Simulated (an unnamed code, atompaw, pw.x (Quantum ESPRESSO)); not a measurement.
Equation-of-state test of one PAW (atompaw) potential (Pb (Z = 82))

```
Element                 : Pb (Z = 82)
Generator               : atompaw 4.2.0.5
Type                    : PAW
Functional              : PBEsol
Relativity              : scalar-relativistic
Frozen core             : [Xe] 4f14
Valence charge          : 14
Reference configuration : 5d10 6s2 6p2
Partial waves           : 6s (bound): rc 2.85 bohr; 6s channel at 0.2 Ry: rc 2.15 bohr; 6p (bound): rc 2.85 bohr; 6p channel at 0.05 Ry: rc 2.85 bohr; 5d (bound): rc 1.25 bohr; 5d channel at -0.95 Ry: rc 1.25 bohr
Local potential         : bessel scheme, radius 1.95 bohr
Core correction         : smooth core density matched at 1.60 bohr
Augmentation charge     : sinc compensation charge, radius 2.70 bohr; PAW radius 2.85 bohr; waves and projectors: custom polynom gramschmidtortho
```

Crystal test: bcc Pb in pw.x 7.5, no spin, 12³ k-points, Fermi–Dirac smearing 0.01 Ry, cutoffs 120/900 Ry. The reference is all-electron LAPW (unnamed code) with the same functional, mesh and smearing; V0 and B0 come from Birch–Murnaghan fits to the pressures at five volumes. Errors are pseudo minus all-electron; Δ is the rms difference of the E(V) curves that follow from these fits, minima aligned, over ±6 % about the mean V0. Mesh and smearing are coarse, so the numbers serve the comparison and aren't converged zero-temperature values; the lattice is a test structure that the element need not adopt.

All-electron: a0 = 3.915 Å (V0 = 30.01 Å³/atom), B0 = 45.5 GPa.

Task: How far does the potential miss the all-electron equation of state?

Result: mean pressure error (GPa): +0.15; a0 (Å): 3.919; a0 error (%): +0.11; B0 error (%): +0.6; Δ (meV/atom): 1.0.

```csv
V (Å³/atom),P all-electron (GPa),P pseudo (GPa)
28.590,2.47,2.67
29.343,1.07,1.25
30.095,-0.13,0.01
30.847,-1.18,-1.05
31.600,-2.08,-1.98
```

Task: At the middle volume, how do free energy and pressure move when the wave cutoff is lowered (ecutrho held at 900 Ry)?

Result:

| cutoff (Ry) | shift of F (meV/atom) | shift of P (GPa) |
| --- | --- | --- |
| 54 | +136.5 | -1.46 |
| 72 | +89.1 | -1.34 |
| 96 | +4.8 | -0.32 |

Input at the middle volume:

```
&control
  calculation='scf', prefix='x', pseudo_dir='./', outdir='./tmp', tstress=.true., disk_io='low'
/
&system
  ibrav=0, nat=1, ntyp=1, ecutwfc=120, ecutrho=900, nbnd=15,
  occupations='smearing', smearing='fd', degauss=0.01
/
&electrons
  conv_thr=1e-09, mixing_beta=0.4, electron_maxstep=70
/
ATOMIC_SPECIES
Pb 1.0 Pb.UPF
CELL_PARAMETERS angstrom
  -1.95949782 1.95949782 1.95949782
  1.95949782 -1.95949782 1.95949782
  1.95949782 1.95949782 -1.95949782
ATOMIC_POSITIONS crystal
Pb 0.0000 0.0000 0.0000
K_POINTS automatic
12 12 12 0 0 0
```

```bash
pw.x < Pb.scf.in > Pb.scf.out
```

Lines of the output:

```
Message from routine setup:
     using ibrav=0 with symmetry is DISCOURAGED, use correct ibrav instead
     lattice parameter (alat)  =       6.4136  a.u.
     unit-cell volume          =     203.0911 (a.u.)^3
     number of electrons       =        14.00
     number of Kohn-Sham states=           15
     kinetic-energy cutoff     =     120.0000  Ry
     charge density cutoff     =     900.0000  Ry
     scf convergence threshold =      1.0E-09
     Exchange-correlation= SLA PW PSX PSC
     number of k points=    72  Fermi-Dirac smearing, width (Ry)=  0.0100
     iteration #  1     ecut=   120.00 Ry     beta= 0.40
     total energy              =    -859.43108748 Ry
     estimated scf accuracy    <       0.00445229 Ry
     iteration #  2     ecut=   120.00 Ry     beta= 0.40
     total energy              =    -859.43167916 Ry
     estimated scf accuracy    <       0.00035223 Ry
     iteration #  3     ecut=   120.00 Ry     beta= 0.40
     total energy              =    -859.43179863 Ry
     estimated scf accuracy    <       0.00005624 Ry
     iteration #  4     ecut=   120.00 Ry     beta= 0.40
     total energy              =    -859.43180362 Ry
     estimated scf accuracy    <       0.00000045 Ry
     iteration #  5     ecut=   120.00 Ry     beta= 0.40
     total energy              =    -859.43180366 Ry
     estimated scf accuracy    <       0.00000012 Ry
     iteration #  6     ecut=   120.00 Ry     beta= 0.40
     total energy              =    -859.43180381 Ry
     estimated scf accuracy    <       0.00000020 Ry
     iteration #  7     ecut=   120.00 Ry     beta= 0.40
     total energy              =    -859.43180383 Ry
     estimated scf accuracy    <       0.00000002 Ry
     iteration #  8     ecut=   120.00 Ry     beta= 0.40
     the Fermi energy is    11.1133 ev
!    total energy              =    -859.43180383 Ry
     estimated scf accuracy    <          1.2E-10 Ry
     smearing contrib. (-TS)   =      -0.00285119 Ry
     convergence has been achieved in   8 iterations
          total   stress  (Ry/bohr**3)                   (kbar)     P=        0.08
```

The run at the middle volume (72 k-points, 8 iterations) took about 2.8 min on one core of a shared host (Intel(R) Xeon(R) Platinum 8175M CPU @ 2.50GHz, 96 threads, 755 GiB, load 73).
